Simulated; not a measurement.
Level of theory: DFT PBE, scalar-relativistic, plane waves, PAW. Settings: cutoff 420 eV, Γ-centred meshes spaced at most about 0.3 Å⁻¹ (2π included), Gaussian smearing. No spin polarisation.

These are static total energies at zero pressure.

Question: Order these relaxed structures of AlB3As4 by energy, lowest first, with the energy over the lowest of them.
1.

```cif
data_structure
_symmetry_space_group_name_H-M 'Pmm2'
_symmetry_Int_Tables_number 25
_cell_length_a 3.5317
_cell_length_b 7.1705
_cell_length_c 5.0825
_cell_angle_alpha 90.000
_cell_angle_beta 90.000
_cell_angle_gamma 90.000
_cell_volume 128.71
loop_
_atom_site_label
_atom_site_type_symbol
_atom_site_symmetry_multiplicity
_atom_site_Wyckoff_symbol
_atom_site_fract_x
_atom_site_fract_y
_atom_site_fract_z
_atom_site_occupancy
Al1 Al 1 a 0.00000 0.00000 0.99910 1
B1 B 2 h 0.50000 0.26742 0.50064 1
B2 B 1 b 0.00000 0.50000 0.00703 1
As1 As 1 c 0.50000 0.00000 0.68929 1
As2 As 2 g 0.00000 0.27655 0.26770 1
As3 As 1 d 0.50000 0.50000 0.76790 1
```

2.

```cif
data_structure
_symmetry_space_group_name_H-M 'P-43m'
_symmetry_Int_Tables_number 215
_cell_length_a 5.0665
_cell_length_b 5.0665
_cell_length_c 5.0665
_cell_angle_alpha 90.000
_cell_angle_beta 90.000
_cell_angle_gamma 90.000
_cell_volume 130.05
loop_
_atom_site_label
_atom_site_type_symbol
_atom_site_symmetry_multiplicity
_atom_site_Wyckoff_symbol
_atom_site_fract_x
_atom_site_fract_y
_atom_site_fract_z
_atom_site_occupancy
Al1 Al 1 a 0.00000 0.00000 0.00000 1
B1 B 3 c 0.00000 0.50000 0.50000 1
As1 As 4 e 0.26641 0.26641 0.73359 1
```

Answer: 1 (0 meV/atom), 2 (58 meV/atom). Forms: cell 1 Pmm2; cell 2 P-43m. Counting As atoms around Al and B (those within 1.25 times the shortest such distance or 1.15 times the sum of covalent radii): cell 1 has Al 4, B 4; cell 2 has Al 4, B 4. Both come from invented guesses. The lowest form computed isn't among them: it has Al and B ordered on zinc blende sites, space group P-4m2 (No. 115), 16.1 Å³/atom and lies 8 meV/atom below the best shown.

Cells relaxed within their symmetry can be saddle points. Some types were kept out of the candidates beforehand, so the set may lack a known form.
